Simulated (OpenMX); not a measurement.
Runs of OpenMX 3.8.5 on TaTe. Symmetry: P4/mmm, No. 123, tetragonal system. Conventional cell: a = 3.545 Å, b = 3.545 Å, c = 3.617 Å, α = 90.00°, β = 90.00°, γ = 90.00°. Ta (site symmetry 4/mmm) is surrounded by 8 Te at 3.09 Å and 4 Ta at 3.54 Å. Te (site symmetry 4/mmm) has 8 Ta at 3.09 Å and 4 Te at 3.54 Å as nearest neighbours. The cell was built by a generator and needn't be a form met in nature.

```csv
cell,mesh quality,pressure (GPa)
"P4/mmm, 22.72 Å³/atom",not flagged,-13.1
"P4/mmm, 25.59 Å³/atom",not flagged,-19.5
"P4/mmm, 24.61 Å³/atom",not flagged,(a)
"Pm-3m, 23.66 Å³/atom",not flagged,-15.9
"P4/mmm, 21.8 Å³/atom",coarse,(b)
```

Alike in all rows: task band structure; level PBE; potentials or basis OpenMX 2013 PBE set, Ta7.0-s3p2d2f1, Te7.0-s3p2d2f1, grid cutoff 500 Ry; no spin polarisation; k mesh 5 × 5 × 5; smearing fermi-dirac 0.05 eV.

Task: Fill in the values left out.

Result: (a) -18.0; (b) -9.2.

Caveats: some runs use coarse meshes; the basis has few d functions beyond the semicore shells, which can make volumes several per cent too large; the basis of atomic orbitals isn't converged, which shifts pressures, moduli and gaps.

Run times: 5 timed runs behind this (PBE band structure; inputs of 2 atoms) took 3.2 to 4.4 min of wall time each (median 3.5 min), on one thread of AMD EPYC 7R43 (Zen 3). Launch command: `openmx TaTe.dat -nt 1 > TaTe.std`. The hosts were shared with other jobs, which can slow a run.
